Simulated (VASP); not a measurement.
Write the native input for VASP 6.6.1 that does the following.

- Task: relaxation of cell and atoms
- Functional: PBE
- Potentials or basis: VASP PAW PBE potentials, release 64 (Cd, O)
- Cutoff: 520 eV
- k mesh: 20 × 20 × 20
- Occupations: gaussian, width 0.1 eV
- Spin: no spin polarisation
- Target pressure: 45 GPa
- Further INCAR settings: ALGO = Fast; EDIFF = 1e-07; IBRION = 2; EDIFFG = -0.002; NSW = 80; ISIF = 3
- Target pressure: 45 GPa

The structure of CdO lies in POSCAR:

```
CdO                                     
1.0
    2.6721809341      0.0000000000      0.0000000000
    0.0000000000      2.6721809341      0.0000000000
    0.0000000000      0.0000000000      2.6721809341
  Cd              O             
     1     1
Direct
     0.0000000000000000    0.0000000000000000    0.0000000000000000
     0.5000000000000000    0.5000000000000000    0.5000000000000000
```

The cell was built by a generator and needn't be a form met in nature.

These files were run (other wordings do the same):

INCAR

```
PREC = Accurate
ENCUT = 520
EDIFF = 1E-7
ISMEAR = 0
SIGMA = 0.1
LREAL = False
LASPH = True
NELM = 60
ALGO = Fast
ISIF = 3
LWAVE = False
LCHARG = False
GGA = PE
IBRION = 2
NSW = 80
EDIFFG = -0.002
PSTRESS = 450.0
```

KPOINTS

```
Automatic mesh
0
Gamma
  20 20 20
```

Potentials or basis: VASP PAW PBE potentials, release 64 (Cd, O).

The run is started by

```bash
$ cat potpaw_PBE.64/Cd/POTCAR potpaw_PBE.64/O/POTCAR > POTCAR
$ mpirun -np 1 vasp_std > vasp.out
```

It gave:

| Quantity | Value |
| --- | --- |
| Relaxed volume | 10.31 Å³/atom |
| Relaxed cell | a = 2.743 Å, b = 2.743 Å, c = 2.743 Å, α = 90.00°, β = 90.00°, γ = 90.00° |
| Space group after relaxing (to 0.05 Å) | Pm-3m (No. 221) |
| Energy change on relaxing (the enthalpy is what falls) | -285.2 meV/atom |
| Ionic steps | 18 |
| Pressure after relaxing | 45.0 GPa |
| Band gap on the k mesh | none (metal or under the smearing width) |

Caveat: the cell is relaxed towards a set pressure, so the enthalpy falls and the energy may rise.

Run time: 6.6 min on 1 thread of Intel(R) Xeon(R) Platinum 8259CL CPU @ 2.50GHz (Skylake/Cascade Lake), with other jobs on the host, peak memory 0.2 GiB.
